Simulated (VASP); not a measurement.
# SrTe in VASP: one cell, several levels of theory

Rocksalt SrTe, under +5.0 % strain along z alone is computed at one geometry. Runs: PBE, r2SCAN. The results are then set beside those of the unnamed code for the same cell.

The runs shown are made with VASP 6.6.1. PAW datasets, plane waves. Calculated at 0 K for a non-magnetic cell.

## Step 1: Starting point

The cell comes from an earlier relaxation with r2SCAN in another program, then strained, with the atoms relaxed again.

Space group I4/mmm (No. 139), tetragonal; conventional cell a = 4.742 Å, c = 7.041 Å, 39.57 Å³ an atom. Around Sr lie 6 Te at 3.35–3.52 Å; around Te lie 6 Sr at 3.35–3.52 Å.

The structure in full:

```
CELL_PARAMETERS angstrom
0.00000 3.35276 3.52040
3.35276 0.00000 3.52040
3.35276 3.35276 0.00000
ATOMIC_POSITIONS crystal
Sr 0.00000 0.00000 0.00000
Te 0.50000 0.50000 0.50000
```

## Step 2: PBE at this geometry

File INCAR:

```
ENCUT = 520.000000
SIGMA = 0.020000
EDIFF = 1.00e-07
GGA = PE
PREC = Accurate
IBRION = -1
ISIF = 2
ISMEAR = -1
NBANDS = 15
NELM = 120
NSW = 0
LASPH = .TRUE.
LCHARG = .FALSE.
LWAVE = .FALSE.
LREAL = .FALSE.
```

File KPOINTS:

```
KPOINTS created by Atomic Simulation Environment
0
Gamma
6 6 6
0 0 0
```

File KPOINTS_OPT:

```
special points
7
Reciprocal
0.0000000000 0.0000000000 0.0000000000 1
0.5000000000 0.0000000000 0.5000000000 1
0.6250000000 0.2500000000 0.6250000000 1
0.3750000000 0.3750000000 0.7500000000 1
0.5000000000 0.5000000000 0.5000000000 1
0.5000000000 0.2500000000 0.7500000000 1
0.0000000000 0.5000000000 0.5000000000 1
```

File POSCAR:

```
Sr Te
 1.0000000000000000
     0.0000000000000000    3.3527582063999999    3.5203961167000002
     3.3527582063999999    0.0000000000000000    3.5203961167000002
     3.3527582063999999    3.3527582063999999    0.0000000000000000
 Sr  Te
   1   1
Cartesian
  0.0000000000000000  0.0000000000000000  0.0000000000000000
  3.3527582063999999  3.3527582063999999  3.5203961166999997
```

Potentials: the recommended PBE PAW datasets, 16 valence electrons in the neutral cell.

Run with:

```console
> mpirun -np 1 vasp_std
```

Printed to the terminal (iteration lines stand in OSZICAR):

```text
POSCAR found type information on POSCAR SrTe
 POSCAR found :  2 types and       2 ions
 LDA part: xc-table for (Slater+PW92), standard interpolation
 POSCAR, INCAR and KPOINTS ok, starting setup
 FFT: planning ... GRIDC
 FFT: planning ... GRID_SOFT
 FFT: planning ... GRID
 WAVECAR not read
 entering main loop
 Start KPOINTS_OPT (optional k-point list driver)
k-point batch [1-7\7]
```

OSZICAR:

```text
N       E                     dE             d eps       ncg     rms          rms(c)
DAV:   1     0.664975962747E+02    0.66498E+02   -0.67379E+03   900   0.913E+02
DAV:   2    -0.411661623964E+01   -0.70614E+02   -0.65412E+02  1208   0.173E+02
DAV:   3    -0.819907372017E+01   -0.40825E+01   -0.40492E+01  1372   0.352E+01
DAV:   4    -0.834823154234E+01   -0.14916E+00   -0.14913E+00  1191   0.656E+00
DAV:   5    -0.835012439546E+01   -0.18929E-02   -0.18928E-02  1332   0.759E-01    0.134E+01
DAV:   6    -0.823308220460E+01    0.11704E+00   -0.16151E-01  1075   0.220E+00    0.795E+00
DAV:   7    -0.823620772344E+01   -0.31255E-02   -0.19043E-01  1161   0.261E+00    0.121E+00
DAV:   8    -0.823680767535E+01   -0.59995E-03   -0.24084E-02   928   0.750E-01    0.396E-01
DAV:   9    -0.823690706633E+01   -0.99391E-04   -0.10333E-03  1145   0.228E-01    0.207E-01
DAV:  10    -0.823718080067E+01   -0.27373E-03   -0.20879E-04   991   0.830E-02    0.302E-02
DAV:  11    -0.823720347506E+01   -0.22674E-04   -0.20746E-05  1189   0.235E-02    0.444E-02
DAV:  12    -0.823720647705E+01   -0.30020E-05   -0.10768E-05  1103   0.155E-02    0.229E-02
DAV:  13    -0.823720706397E+01   -0.58692E-06   -0.40960E-07  1124   0.406E-03    0.567E-03
DAV:  14    -0.823720709216E+01   -0.28189E-07   -0.44626E-08   821   0.114E-03
   1 F= -.82372071E+01 E0= -.82372071E+01  d E =-.267968E-13
       N       E                     dE             ncg
DAV:   1     0.217505652180E+02   -0.34292E+04      210
DAV:   2    -0.450507041896E+03   -0.47226E+03      273
DAV:   3    -0.477005144942E+03   -0.26498E+02      306
DAV:   4    -0.477841725282E+03   -0.83658E+00      261
DAV:   5    -0.477859866381E+03   -0.18141E-01      313
DAV:   6    -0.477859996848E+03   -0.13047E-03      275
DAV:   7    -0.477859998497E+03   -0.16494E-05      313
DAV:   8    -0.477859998515E+03   -0.17975E-07      189
```

The lines after F= are the extra pass for the points of KPOINTS_OPT, at fixed density; their E is not a total energy.

Parts of OUTCAR:

```text
k-points           NKPTS =     30   k-points in BZ     NKDIM =     30   number of bands    NBANDS=     15

   NELECT =      16.0000    total number of electrons

   dimension x,y,z NGX =    36 NGY =   36 NGZ =   36
   dimension x,y,z NGXF=    72 NGYF=   72 NGZF=   72

  energy-cutoff  :      520.00
  volume of cell :       79.15
      direct lattice vectors                 reciprocal lattice vectors
     0.000000000  3.352758206  3.520396117    -0.149130945  0.149130945  0.142029472
     3.352758206  0.000000000  3.520396117     0.149130945 -0.149130945  0.142029472
     3.352758206  3.352758206  0.000000000     0.149130945  0.149130945 -0.142029472

 k-points in reciprocal lattice and weights: KPOINTS created by Atomic Simulation Env
   0.00000000  0.00000000  0.00000000       0.005
   0.16666667  0.00000000  0.00000000       0.037
   0.33333333  0.00000000  0.00000000       0.037
   0.50000000  0.00000000  0.00000000       0.019
   0.16666667  0.16666667  0.00000000       0.009
   0.33333333  0.16666667  0.00000000       0.037
   0.50000000  0.16666667  0.00000000       0.037
  -0.33333333  0.16666667  0.00000000       0.037
[... 22 more k-points ...]

 E-fermi :   2.9224

 k-point     1 :       0.0000    0.0000    0.0000
  band No.  band energies     occupation
      1     -32.4808      2.00000
      2     -14.4669      2.00000
      3     -14.4501      2.00000
      4     -14.4501      2.00000
      5      -7.4042      2.00000
      6       2.3599      2.00000
      7       2.3863      2.00000
      8       2.3863      2.00000
      9       4.8863      0.00000
     10       5.5034      0.00000
     11       5.8067      0.00000
     12       5.8067      0.00000
     13       6.2571      0.00000
     14       6.3671      0.00000
     15       9.8751      0.00000

 k-point     2 :       0.1667    0.0000    0.0000
  band No.  band energies     occupation
      1     -32.4800      2.00000
      2     -14.4808      2.00000
      3     -14.4617      2.00000
      4     -14.4503      2.00000
      5      -7.2821      2.00000
      6       1.4159      2.00000
      7       2.0510      2.00000
      8       2.0682      2.00000
      9       5.4349      0.00000
     10       5.9382      0.00000
     11       6.1117      0.00000
     12       6.3094      0.00000
     13       6.9316      0.00000
     14       7.0241      0.00000
     15      10.5934      0.00000

 k-point     3 :       0.3333    0.0000    0.0000
  band No.  band energies     occupation
      1     -32.4786      2.00000
      2     -14.5243      2.00000
      3     -14.4681      2.00000
      4     -14.4506      2.00000
      5      -7.0201      2.00000
      6       0.2318      2.00000
      7       1.5799      2.00000
      8       1.5892      2.00000
      9       5.7486      0.00000
     10       6.7974      0.00000
     11       6.8759      0.00000
     12       7.6845      0.00000
     13       8.2705      0.00000
     14       8.4549      0.00000
     15       9.8847      0.00000

 k-point     4 :       0.5000    0.0000    0.0000
  band No.  band energies     occupation
      1     -32.4779      2.00000
      2     -14.5465      2.00000
      3     -14.4705      2.00000
      4     -14.4508      2.00000
      5      -6.8781      2.00000
      6      -0.2379      2.00000
      7       1.3900      2.00000
      8       1.3947      2.00000
      9       6.1678      0.00000
     10       7.4132      0.00000
     11       7.5530      0.00000
     12       7.6526      0.00000
     13       8.7073      0.00000
     14       9.1169      0.00000
     15       9.4557      0.00000

 k-point     5 :       0.1667    0.1667    0.0000
  band No.  band energies     occupation
      1     -32.4799      2.00000
      2     -14.4842      2.00000
      3     -14.4554      2.00000
      4     -14.4554      2.00000
      5      -7.2837      2.00000
      6       1.2576      2.00000
      7       2.1613      2.00000
      8       2.1613      2.00000
      9       5.0824      0.00000
     10       5.8672      0.00000
     11       6.5145      0.00000
     12       6.5337      0.00000
     13       6.5337      0.00000
     14       7.5224      0.00000
     15      10.8119      0.00000

 k-point     6 :       0.3333    0.1667    0.0000
  band No.  band energies     occupation
      1     -32.4788      2.00000
      2     -14.5087      2.00000
      3     -14.4661      2.00000
      4     -14.4583      2.00000
      5      -7.1093      2.00000
      6       0.5819      2.00000
      7       1.6265      2.00000
      8       1.8231      2.00000
      9       5.2181      0.00000
     10       6.6198      0.00000
     11       6.9871      0.00000
     12       7.4079      0.00000
     13       7.4914      0.00000
     14       8.6084      0.00000
     15       9.5006      0.00000

 k-point     7 :       0.5000    0.1667    0.0000
  band No.  band energies     occupation
      1     -32.4777      2.00000
      2     -14.5331      2.00000
      3     -14.4791      2.00000
      4     -14.4560      2.00000
      5      -6.9210      2.00000
      6       0.0572      2.00000
      7       1.2029      2.00000
      8       1.4810      2.00000
      9       5.9441      0.00000
     10       7.2186      0.00000
     11       7.6923      0.00000
     12       7.7034      0.00000
     13       8.4035      0.00000
     14       8.5319      0.00000
     15       9.5813      0.00000

 k-point     8 :      -0.3333    0.1667    0.0000
  band No.  band energies     occupation
      1     -32.4779      2.00000
      2     -14.5304      2.00000
      3     -14.4846      2.00000
      4     -14.4509      2.00000
      5      -6.9180      2.00000
      6       0.0520      2.00000
      7       1.2816      2.00000
      8       1.4200      2.00000
      9       6.2384      0.00000
     10       7.0655      0.00000
     11       7.3046      0.00000
     12       7.3712      0.00000
     13       7.8749      0.00000
     14       9.9249      0.00000
     15      10.0052      0.00000

 k-point     9 :      -0.1667    0.1667    0.0000
  band No.  band energies     occupation
      1     -32.4790      2.00000
      2     -14.5018      2.00000
      3     -14.4787      2.00000
      4     -14.4480      2.00000
      5      -7.1048      2.00000
      6       0.6368      2.00000
      7       1.6773      2.00000
      8       1.7329      2.00000
      9       5.9195      0.00000
     10       6.0984      0.00000
     11       6.3439      0.00000
     12       6.7821      0.00000
     13       8.1149      0.00000
     14       8.4107      0.00000
     15      10.5635      0.00000

 k-point    10 :       0.3333    0.3333    0.0000
  band No.  band energies     occupation
      1     -32.4783      2.00000
      2     -14.5136      2.00000
      3     -14.4661      2.00000
      4     -14.4661      2.00000
      5      -7.1003      2.00000
      6       0.5070      2.00000
      7       1.8730      2.00000
      8       1.8730      2.00000
      9       4.4798      0.00000
     10       6.3557      0.00000
     11       6.8484      0.00000
     12       7.8710      0.00000
     13       7.8710      0.00000
     14       8.5007      0.00000
     15      10.1735      0.00000

 k-point    11 :       0.5000    0.3333    0.0000
  band No.  band energies     occupation
      1     -32.4775      2.00000
      2     -14.5204      2.00000
      3     -14.4819      2.00000
      4     -14.4664      2.00000
      5      -7.0035      2.00000
      6       0.4846      2.00000
      7       1.2700      2.00000
      8       1.6705      2.00000
      9       4.8413      0.00000
     10       6.8959      0.00000
     11       7.4235      0.00000
     12       7.9179      0.00000
     13       8.1117      0.00000
     14       8.1554      0.00000
     15      10.0604      0.00000

 k-point    12 :      -0.3333    0.3333    0.0000
  band No.  band energies     occupation
      1     -32.4773      2.00000
      2     -14.5119      2.00000
      3     -14.5081      2.00000
      4     -14.4587      2.00000
      5      -6.9107      2.00000
      6       0.4053      2.00000
      7       0.8093      2.00000
      8       1.4543      2.00000
      9       5.8726      0.00000
     10       7.0908      0.00000
     11       7.5018      0.00000
     12       7.6264      0.00000
     13       8.5345      0.00000
     14       8.6058      0.00000
     15       9.9341      0.00000

[... the tables of k-points 13 to 30 left out ...]

  Total       -0.1203936     -0.1203936     -1.2633958      0.0000000      0.0000000      0.0000000
  in kB       -2.4371821     -2.4371821    -25.5754939      0.0000000      0.0000000      0.0000000
  external PRESSURE =     -10.1499527 kB  Pullay stress =       0.0000000 kB

 POSITION                                       TOTAL-FORCE (eV/Angst)
 -----------------------------------------------------------------------------------
      0.00000      0.00000      0.00000         0.000000      0.000000     -0.000000
      3.35276      3.35276      3.52040         0.000000     -0.000000      0.000000
 -----------------------------------------------------------------------------------
    total drift:                                0.000000      0.000000      0.000000

  FREE ENERGIE OF THE ION-ELECTRON SYSTEM (eV)
  ---------------------------------------------------
  free  energy   TOTEN  =        -8.2372070922 eV

  energy  without entropy=       -8.2372070922  energy(sigma->0) =       -8.23720709
```

Hardware: 1 MPI rank of Intel Xeon 6975P-C, shared host.

The levels at the points of KPOINTS_OPT are read from vasprun.xml.

Levels at the named points, in eV from the top of band v (v: the last filled band by count, c: the next):

```csv
point,v−1,v,c,c+1
Γ,0.00,0.00,2.50,3.12
X,-0.78,-0.70,1.85,3.64
U,-1.61,-0.90,2.84,4.67
K,-1.63,-0.84,2.89,4.72
L,-1.00,-0.99,3.78,5.03
W,-1.46,-1.42,4.00,4.01
```

PBE gives an indirect gap of 1.85 eV, from Γ to X; the least direct gap is 2.47 eV. Pressure: -1.01 GPa; the forces vanish within 0.01 eV/Å.

(Part 1 of 2 ends here.)

Wall times with 2 atoms in the input: PBE single point, 15 s; r2SCAN single point, 61 s. They ran on one MPI rank of Intel Xeon 6975P-C. This isn't a like-for-like benchmark. The machines were shared with other jobs, which can slow a run.
